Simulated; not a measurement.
**Stability of a relaxed cell of TlAgHg2**

Atoms and cell were relaxed at zero pressure (0.0 % in volume from the start). The relaxed cell:

```yaml
crystal:
  lattice:
    - [0.00000, 3.19471, 0.00000]
    - [3.19471, 0.00000, 0.00000]
    - [1.59736, 1.59736, -10.30846]
  atoms:
    - { symbol: Ag, position: [0.75000, 0.25000, 0.50000] }
    - { symbol: Tl, position: [0.00000, 0.00000, 0.00000] }
    - { symbol: Hg, position: [0.36783, 0.36783, 0.26435] }
    - { symbol: Hg, position: [0.63217, 0.63217, 0.73565] }
```

Space group I-4m2 (No. 119); conventional cell a = 3.195 Å, b = 3.195 Å, c = 20.617 Å, α = 90.00°, β = 90.00°, γ = 90.00°.

Computed with plane-wave PAW DFT: PBE, 420 eV cutoff, 8×8×8 Γ-centred mesh, fermi-dirac occupations of width 0.144 eV. Spin: none; no U, no spin-orbit coupling.

**Question.** Where does it lie against the elements?

**Answer.** 0.102 eV an atom at 0 K against the elements' lowest computed crystals and the free molecules of gases, with no empirical correction.

**Question.** Does it lie on the convex hull?

**Answer.** Among the phases that we computed and relaxed alike, the lowest mixture with other formulas is 25 % Ag + 8 % Tl + 67 % TlHg3 (shares of atoms). The cell lies 122 meV an atom above it, so it would gain by splitting into them.

The start was: a known structure type with other elements put in, at an estimated volume. An invented cell need not be a known compound.

Caveats: differences under 20 meV an atom lie within the error of meshes and cutoff; no moments were allowed, so a magnetic state may lie lower; the relaxation keeps the start's symmetry, so a distorted cell may lie lower; no dispersion correction, which matters between weakly bound layers; no spin-orbit coupling, which can move compounds of heavy elements by tens of meV.

The run behind this (4 atoms in its input) took 6.2 min (wall time) on 2 threads of Arm Neoverse V2, with a peak memory of 0.61 GiB. The command was `dft run input.yaml --threads 2 --pin off --max-ram 2560MiB --backend cpu --events-out ev --progress --plain --runs-dir out`. The host was shared with other jobs. The program was a development build.
